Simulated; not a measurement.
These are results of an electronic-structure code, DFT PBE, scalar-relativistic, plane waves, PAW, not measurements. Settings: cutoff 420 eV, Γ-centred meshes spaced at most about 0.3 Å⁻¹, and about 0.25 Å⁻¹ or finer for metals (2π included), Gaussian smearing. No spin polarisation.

All energies are static (0 K, no zero-point motion).

Two relaxed structures of Ta₃AlN₄:

A.

```xyz
8
Lattice="5.8756 0.0000 0.0000 -2.9378 5.0885 0.0000 0.0000 0.0000 2.8394" Properties=species:S:1:pos:R:3 pbc="T T T"
Ta    4.3917    2.5356    1.4197
Ta    2.9378    0.0173    1.4197
Ta    1.4839    2.5356    1.4197
Al    0.0000    0.0000    1.4197
N     2.9378    3.4052    0.0000
N     4.4179    0.8416    0.0000
N     0.0000    3.3923    0.0000
N     1.4577    0.8416    0.0000
```

B.

```xyz
8
Lattice="2.9343 0.0000 0.0000 -1.4672 2.5412 0.0000 0.0000 0.0000 11.2638" Properties=species:S:1:pos:R:3 pbc="T T T"
Ta    0.0000    0.0000    2.7316
Ta    0.0000    0.0000    5.6319
Ta    0.0000    0.0000    8.5321
Al    0.0000    0.0000    0.0000
N     1.4672    0.8471    9.9805
N     1.4672    0.8471    1.2833
N     1.4672    0.8471    4.1831
N     1.4672    0.8471    7.0806
```

Question: Which arrangement of the elements on these sites is preferred, and by what margin?

Answer: B is lower, by 144 meV/atom. The two share one framework of sites and differ in which element sits where. A has Ta and Al ordered on tungsten carbide sites, space group P-6m2 (No. 187), 10.6 Å³/atom and no gap on its mesh; B has Ta and Al ordered on tungsten carbide sites, space group P-6m2 (No. 187), 10.5 Å³/atom and no gap. Counting N atoms around Al and Ta (those within 1.25 times the shortest such distance or 1.15 times the sum of covalent radii, 1.27 where that leaves under three), A and B both have Ta 6, Al 6. In A, Ta has 6 N at 2.21–2.23 Å, 6 Ta at 2.84–2.97 Å and 2 Al at 2.94 Å; around Al lie 6 N at 2.20 Å, 2 Al at 2.84 Å and 6 Ta at 2.94 Å; N on a site of symmetry mm2 has 2 Al at 2.20 Å and 4 Ta at 2.21 Å; 1 more site not described. In B, Ta on a site of symmetry 3m is surrounded by 6 N at 2.23 Å, 1 Al at 2.73 Å and 7 Ta at 2.90–2.93 Å; Al is surrounded by 6 N at 2.13 Å and 2 Ta at 2.73 Å; N on its first site has 3 Al at 2.13 Å and 3 Ta at 2.23 Å; 2 more sites not described. Both come from invented guesses.

Spin–orbit coupling, which can matter for Ta, is left out. Cells relaxed within their symmetry can be saddle points.
